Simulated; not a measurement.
GdCl3 in the ReO3-type structure: what the numbers say

Computed with an electronic-structure code (plane waves, PAW, 420 eV cutoff): PBE+U (U_eff = 6 eV on Gd 4f), scalar-relativistic, collinear spin, 4×4×4 k-mesh, Gaussian smearing of 0.05 eV. The datasets are the program's generated set soft_2.

This is a trial structure; measured cells of the compound in the Crystallography Open Database are in space group P63/m. The ideal cubic cell shuts out tilts of the octahedra, which such structures often take.

The relaxed structure (symmetry read at 0.01 Å). Symmetry: Pm-3m, No. 221, cubic system. The conventional cell has a = 5.365 Å, b = 5.365 Å, c = 5.365 Å, α = 90.00°, β = 90.00°, γ = 90.00°. Gd (site symmetry m-3m) is surrounded by 6 Cl at 2.68 Å. Cl (site symmetry 4/mmm) has 2 Gd at 2.68 Å as nearest neighbours. (Shells end 15 % past the nearest neighbour.)

Should it be a metal or an insulator?

Formal charges Gd³⁺, Cl⁻ leave Gd³⁺ with an open 4f⁷ shell. A part-filled shell gives a gap only if something splits it: here on each such atom exchange fills one spin channel and leaves the other empty, so the half-filled shell acts almost as a closed one, and the gap is 3.80 eV.

What kind of gap is it?

It is indirect: 3.80 eV, against 4.18 eV for the smallest direct gap. Within 0.6 eV of the edges the projected states are 99 % Cl 3p at the top of the valence band and 95 % Gd 5d at the bottom of the conduction band. The lowest excitation takes an electron from Cl back to Gd, as in ionic insulators.

What moment should the f shell carry?

Hund's first rule gives Gd³⁺ with 7 f electrons 7 unpaired spins, a spin moment of 7 μB; the run has 6.96 μB on Gd (atomic spheres) and 7.05 f electrons on orthogonalised orbitals. The moment is close to the ion's, so in this run the shell is localised and nearly fully polarised.

What fixes the bond lengths?

Shannon's ionic radii give a check on the bond lengths: Gd³⁺ with 6 neighbours 0.94 Å + Cl⁻ 1.81 Å (six-fold value) = 2.75 Å against a computed mean of 2.68 Å. Sums and bonds agree within 3 %, so ion sizes set the bond lengths.

How ionic is it?

Bader charges against formal ones: Gd +2.09 (+3), Cl −0.70 (−1). The cations give up 70 % of the formal charge; Bader charges stay under formal ones because the anions' density reaches into the cations' basins.

How stiff is it, in energy terms?

B0·V0 = 34.7 GPa × 38.62 Å³ = 8.35 eV/atom sets the scale: near the minimum ΔE ≈ ½ B0 V0 x², with x = V/V0 − 1, and a pressure of 0.3 GPa squeezes the volume by about 1 %. At the ends of the curve: x = −5.5 % predicts 12.8 meV/atom and the run gives 14.1; x = +10.0 % predicts 41.5 meV/atom and the run gives 34.9. Compression costs more and expansion less than the parabola says, since the crystal stiffens as it shrinks; B0′ measures that.

All results together:

- Volume: 38.61 Å³/atom
- Band gap: 3.80 eV
- Smallest direct gap: 4.18 eV (over both spins)
- Magnetic state: ferromagnetic
- Site spin moments: Gd 6.96 μB
- Spin moment of the cell: 7.00 μB
- Bader charges: Gd 2.09; Cl -0.70 e
- f electrons (orthogonalised atomic orbitals): Gd 7.05
- Bulk modulus (Birch–Murnaghan): 35 GPa
- Pressure derivative B0′: 4.4
- Shear modulus (Hill): 15.4 GPa
- Young's modulus: 40 GPa
- Poisson's ratio: 0.31
- Elastically stable: yes

Spin–orbit coupling, which matters for such heavy elements, is left out. The run wasn't fully tested for a lower electronic state. The program warned that the potential is rough where the density is thin (voids or gaps), so long spacings are poorly fixed. Site moments are of spin, integrated over atomic spheres. The moments were started parallel, and the real magnetic order may be another.

Time and hardware: 9 of the runs behind this (inputs of 4 atoms) took 5.1 to 28 s of wall time each (median 6.5 s), on 2 threads of Arm Neoverse V2. Of these: PBE+U single point (7 runs), 5.1 to 7.6 s each; PBE+U elastic-constant run, 22 s. Launch command: `dft run input.yaml --threads 2 --pin off --max-ram 2662MiB --backend cpu --events-out ev --progress --plain --runs-dir out`. Each time covers all that its run computed. The hosts were shared with other jobs. The program was a development build.
